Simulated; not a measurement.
Crystal: AlO.

```xyz
2
Lattice="2.7692 0.0000 0.0000 0.0000 2.7692 0.0000 0.0000 0.0000 2.7692" Properties=species:S:1:pos:R:3 pbc="T T T"
Al    1.3846    1.3846    1.3846
O     0.0000    0.0000    0.0000
```

The cell was built by a generator and needn't be a form met in nature.

| Property | Result |
| --- | --- |
| Program | unnamed code |
| Task | single point |
| Functional | PBE |
| Potentials or basis | built-in PAW |
| Cutoff | 420 eV (not typed: the program's choice for these potentials) |
| k mesh | 10 × 10 × 10 |
| Occupations | fermi-dirac, width 0.05 eV |
| Spin | no spin polarisation |

On this cell: pressure 0.0 GPa; largest force zero by symmetry; band gap on the k mesh none (metal or under the smearing width).

The same run follows on a disturbed copy (atoms moved at random, drawn with an rms of 0.05 Å):

```
Al O
1.0
     2.76919    0.00000    0.00000
     0.00000    2.76919    0.00000
     0.00000    0.00000    2.76919
Al O
1 1
Direct
  0.48773 0.49338 0.49588
  0.00031 0.00287 0.98264
```

Task: What changes?

Result: The energy (extrapolated to zero smearing) moves by -4.8 meV/atom; pressure 0.0 GPa; largest force 0.331 eV/Å; band gap on the k mesh none (metal or under the smearing width).

Forces in eV/Å, atoms in the order of the input:
```
Al  -0.202 -0.153  0.213
O    0.202  0.153 -0.213
```

The energy falls, though the first cell shows no forces: that form is unstable against this distortion, unless noise or another electronic state is at work.

Caveats: an odd number of electrons without spin polarisation forces a metal; a magnetic or distorted state may lie lower.

Timing: of two timed runs behind this (PBE single point; inputs of 2 atoms), the shorter took 0.63 s of wall time and the longer 5.2 s, on one thread of Intel Xeon at 2.3 GHz. Launch command: `dft run input.yaml --threads 1 --pin off --max-ram 3584MiB --backend cpu --events-out ev --progress --plain --runs-dir out`. The hosts were shared, so the times are rough. The program was a development build.
